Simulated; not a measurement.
## 4 guesses for HfSiO4 and where they end

Method: DFT PBE, scalar-relativistic, plane waves, PAW. Settings: cutoff 420 eV, Γ-centred meshes spaced at most about 0.3 Å⁻¹ (2π included), Gaussian smearing. No spin polarisation in the final relaxations.

Each guess was relaxed in cell and atoms at zero pressure, within the symmetry of its start. Temperature and zero-point effects are left out. Coordination counts O atoms around Hf and Si (those within 1.25 times the shortest such distance or 1.15 times the sum of covalent radii, 1.27 where that leaves under three; a plus sign parts nearer from farther groups). For orderings, «n of Z unlike» gives the unlike atoms among the Z nearest shared sites at the start, averaged over those sites.

| guess | made from | start group | V start (Å³/atom) | end group | V end (Å³/atom) | coordination at the end | gap on mesh (eV) | E over the lowest end (meV/atom) |
| --- | --- | --- | --- | --- | --- | --- | --- | --- |
| 1 | Hf/Si on rutile sites, 0.0 of 2 unlike | Cmmm | 11.8 | Cmmm | 10.4 | Hf 6, Si 6 | 1.81 | 187 |
| 2 | Hf/Si ordered on a cell of SiO2 | P6_3mc | 11.8 | P6_3mc | 23.4 | Hf 4, Si 4 | 4.77 | 0 |
| 3 | Hf/Si ordered on a cell of SiO2 | I222 | 11.8 | ? | ? | ? | ? | ? |
| 4 | Hf/Si ordered on a cell of SiO2 | I-4 | 11.8 | I-4 | 23.4 | Hf 4, Si 4 | 4.77 | 1 |

Guess 3 as it starts:

```cif
data_structure
_symmetry_space_group_name_H-M 'I222'
_symmetry_Int_Tables_number 23
_cell_length_a 4.1875
_cell_length_b 4.5778
_cell_length_c 7.4168
_cell_angle_alpha 90.000
_cell_angle_beta 90.000
_cell_angle_gamma 90.000
_cell_volume 142.17
loop_
_atom_site_label
_atom_site_type_symbol
_atom_site_symmetry_multiplicity
_atom_site_Wyckoff_symbol
_atom_site_fract_x
_atom_site_fract_y
_atom_site_fract_z
_atom_site_occupancy
Hf1 Hf 2 a 0.00000 0.00000 0.00000 1
Si1 Si 2 d 0.00000 0.50000 0.00000 1
O1 O 8 k 0.20900 0.75000 0.89000 1
```

Question: Predict the end of this guess and its energy over the lowest end.

Answer: It ends in space group I-42m (No. 121), with a = 4.620 Å, c = 6.094 Å, 10.8 Å³/atom and a gap of 3.54 eV. It lies 173 meV/atom over the lowest end, above guess 4 and below guess 1. Counting O atoms around Hf and Si, this end has Hf 4+4, Si 4 and the lowest (guess 2) has Hf 4, Si 4.

```xyz
6
Lattice="-2.3100 2.3100 3.0471 2.3100 -2.3100 3.0471 2.3100 2.3100 -3.0471" Properties=species:S:1:pos:R:3 pbc="T T T"
Hf    0.0000    0.0000    0.0000
Si    0.0000    0.0000    3.0471
O    -0.9750    0.9750    3.9303
O     1.3350    1.3350   -0.8832
O     0.9750    0.9750    2.1640
O     0.9750   -0.9750    3.9303
```

Formation energies are uncorrected and refer to the elements' standard structures at the same level (O₂ as a molecule).

Question: Is the lowest end bound against the elements?

Answer: Yes: its formation energy is −3.028 eV/atom. Whether it is stable depends on the other phases of the system, which aren't compared here.

These runs have no spin–orbit coupling, which can matter for Hf. Kohn–Sham gaps at this level usually fall short of measured ones. With atoms moved at random, P6_3mc and I-4 came back. Other cells relaxed within their symmetry can be saddle points. The part of the Crystallography Open Database at hand lists HfSiO4 in space group No. 141, which no cell shown has. Some structure types and database cells were kept out of the candidates from the start, so a known form may be missing.

Run times: 4 of the runs behind this (PBE cell relaxation; inputs of 6 to 12 atoms) needed 44 s to 4.3 min of wall time each, on one thread of Intel Xeon at 2.5 GHz (Skylake/Cascade Lake). Launch command: `dft run input.yaml --threads 1 --pin off --max-ram 2560MiB --backend cpu --events-out ev --progress --plain --runs-dir out`. The hosts were shared, and the program was a development build.
